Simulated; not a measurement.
Structure: MgHg3Te4 as one 8-atom ordering (P-43m) on the zincblende lattice, at its r2SCAN minimum. Mg has 4 Te at 2.80 Å; Te has 1 Mg at 2.80 Å and 3 Hg at 2.85 Å; Hg has 4 Te at 2.85 Å.

Space group P-43m (No. 215). a = 6.546 Å, b = 6.546 Å, c = 6.546 Å, α = 90.00°, β = 90.00°, γ = 90.00°

| atom | site | symmetry | x | y | z |
| --- | --- | --- | --- | --- | --- |
| Mg | 1a | -43m | 0.0000 | 0.0000 | 0.0000 |
| Te | 4e | .3m | 0.2472 | 0.2472 | 0.2472 |
| Hg | 3c | -42.m | 0.5000 | 0.5000 | 0.0000 |

3 runs of a plane-wave code on this cell differ in the functional (and in the settings that go with it). Levels are in eV from each run's valence top; v1 is the last filled band, c1 the first empty one.

Run A, mean stress 0.0 GPa (compression positive):
```
point     v2     v1    c1    c2
    Γ   0.00   0.00  0.74  2.52
    X  -0.97  -0.97  2.87  3.01
    M  -0.88  -0.60  3.00  3.15
    R  -0.66  -0.66  1.65  1.65
```

Run B, mean stress +1.2 GPa (compression positive):
```
point     v2     v1    c1    c2
    Γ   0.00   0.00  0.00  1.82
    X  -0.90  -0.90  2.11  2.24
    M  -0.83  -0.55  2.21  2.35
    R  -0.61  -0.61  0.94  0.94
```

Run C, mean stress 0.0 GPa (compression positive):
```
point     v2     v1    c1    c2
    Γ   0.00   0.00  0.35  2.02
    X  -0.92  -0.92  2.34  2.49
    M  -0.85  -0.56  2.49  2.63
    R  -0.63  -0.63  1.20  1.20
```

Question: Match the runs to PBE, r2SCAN, HSE06.

Answer: A is HSE06, B is PBE, C is r2SCAN. In order of the gap: PBE 0, r2SCAN 0.35, HSE06 0.74 eV.

The cell comes from a prototype generator: it can be a known phase or a hypothetical one. Spin polarisation is off.

Spin-orbit coupling is left out; in compounds of Pb, Bi, Tl or Hg it can lower a gap by up to about 1 eV, split its edges or invert the bands.

The program warns that its thresholds are loose for a hybrid's stress.

The meshes of the hybrids are coarse, so their gaps aren't converged to the digits shown.

Wall times with 8 atoms in the input: r2SCAN single point, 16 s on 2 threads; PBE relaxation, 26 s on 2 threads; PBE band structure, 27 s on 2 threads; HSE06 single point, 32 s on one NVIDIA H100 GPU, with 2 threads; r2SCAN relaxation, 58 s on 2 threads. They ran on 2 threads of AMD EPYC 7R13 (Zen 3), plus one NVIDIA H100 GPU for one of the runs. The times give a sense of scale, and aren't a controlled comparison. The hosts were shared, so the times are rough. The program was a development build.
